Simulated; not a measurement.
Level of theory: DFT PBE, scalar-relativistic, plane waves, PAW. Cutoff 420 eV, Γ-centred meshes of about 0.25 Å⁻¹ or finer for metals and 0.3 Å⁻¹ for insulators (2π included), Gaussian smearing. No spin polarisation.

Temperature and zero-point effects are left out.

Two relaxed structures of B5P:

1.

```
CELL_PARAMETERS angstrom
3.29657 0.00000 0.00000
-1.64829 2.85491 0.00000
0.00000 0.00000 6.32989
ATOMIC_POSITIONS crystal
B 0.16609 0.83391 0.95054
B 0.16609 0.33219 0.95054
B 0.66781 0.83391 0.95054
B 0.66667 0.33333 0.52684
B 0.66667 0.33333 0.80679
P 0.33333 0.66667 0.44257
```

2.

```
CELL_PARAMETERS angstrom
4.23712 -2.96871 0.00000
4.23712 2.96871 0.00000
-2.96765 0.00000 4.14906
ATOMIC_POSITIONS crystal
B 0.82010 0.31832 0.92956
B 0.31832 0.82010 0.92956
B 0.17990 0.68168 0.07044
B 0.68168 0.17990 0.07044
B 0.00460 0.00460 0.67053
B 0.99540 0.99540 0.32947
B 0.99748 0.65910 0.66444
B 0.00252 0.34090 0.33556
B 0.65910 0.99748 0.66444
B 0.34090 0.00252 0.33556
P 0.29054 0.29054 0.10361
P 0.70946 0.70946 0.89639
```

Question: Which form is favoured at zero pressure, and by what margin per atom?

Answer: Cell 2 is lower, by 167 meV/atom. Cell 1 has space group P3m1 (No. 156), 9.9 Å³/atom and no gap on its mesh; cell 2 has space group C2/m (No. 12), 8.7 Å³/atom and no gap. Counting B atoms around P (those within 1.25 times the shortest such distance or 1.15 times the sum of covalent radii), cell 1 has P 3 and cell 2 has P 7. Cell 1 holds B–B nets (shortest 1.64 Å); cell 2 holds B–B bonds in all directions (shortest 1.70 Å). Even the lower one lies +0.15 eV/atom against the reference forms of the elements (uncorrected), so neither is stable at this level. In cell 1, B on a site of symmetry m is surrounded by 4 B at 1.64–1.65 Å and 2 B at 1.88 Å; B on a site of symmetry 3m has 1 B at 1.77 Å and 3 P at 1.98 Å; P is surrounded by 3 B at 1.98 Å; 1 more site not described. In cell 2, around B on a site of symmetry 1 lie 4 B at 1.70–1.84 Å, 1 P at 1.97 Å and 1 P at 2.13 Å; B on a site of symmetry m is surrounded by 5 B at 1.70–1.84 Å and 1 P at 2.13 Å; P has 2 B at 1.97 Å and 5 B at 2.13–2.19 Å; 1 more site not described. Both come from trial cells of a structure search, whose lowest cell (P4mm, 13.5 Å³/atom) lies 48 meV/atom below the lower of the two.

No dispersion correction is applied, so the spacing and binding between layers, chains or molecules are poorly described (P3m1), and this can change margins and order among such cells. Cells relaxed within their symmetry can be saddle points. Some structure types and database cells were kept out of the candidates from the start, so a known form may be missing.

Cost: 3 of the runs behind this (PBE cell relaxation; inputs of 6 to 12 atoms) needed 38 s to 5.3 min of wall time each, on one thread of Intel Xeon at 2.5 GHz (Skylake/Cascade Lake). Launch command: `dft run input.yaml --threads 1 --pin off --max-ram 2560MiB --backend cpu --events-out ev --progress --plain --runs-dir out`. The hosts were shared, and the program was a development build.
